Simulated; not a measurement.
An input (plane waves, PAW) for HgSe in the rocksalt structure that has something wrong with it:

```yaml
crystal:
  lattice:
    - [0.0, 2.8950399994, 2.8950399994]
    - [2.8950399994, 0.0, 2.8950399994]
    - [2.8950399994, 2.8950399994, 0.0]
  atoms:
    - { symbol: Hg, position: [0.5, 0.5, 0.5] }
    - { symbol: Se, position: [0.0, 0.0, 0.0] }
basis:
  ecutwfc: "40 Ry/bohr"
  ecutrho_ratio: 4
kpoints:
  mp_grid: { grid: [10, 10, 10] }
hamiltonian:
  xc: pbe
scf:
  occupations: { method: gaussian, width: 0.05 }
  max_iter: 60
output:
  forces: true
  stress: true
```

Launched as:
```sh
dft run input.yaml --threads 2 --pin off --max-ram 2662MiB --backend cpu --events-out ev --progress --plain --runs-dir out
```

**Question.** What is wrong with it?

**Answer.** A cutoff in the wrong unit. Against the sound input: basis.ecutwfc: 420 → "40 Ry/bohr" (the cap on iterations is only a precaution).

What the program printed:

```
Error: YAML parse error: error: line 10 column 12: unknown unit factor `Ry/bohr`
  --> <input>:10:12
   |
```

The input was refused before any iteration. Cost: 0.02 s on 2 threads of Arm Neoverse V1 (shared host), peak memory 0.021 GiB. The run before the change (PBE, 420 eV, 10×10×10 mesh) gave:

| run | P (GPa) | gap on the mesh (eV) | cell moment (μB) | largest force component (eV/Å) |
| --- | --- | --- | --- | --- |
| sound | 0.0 | metal | – | 0.000 |

The start was a prototype's sites filled with these elements. The Crystallography Open Database lists the compound in space group F-43m, so this is a trial structure.
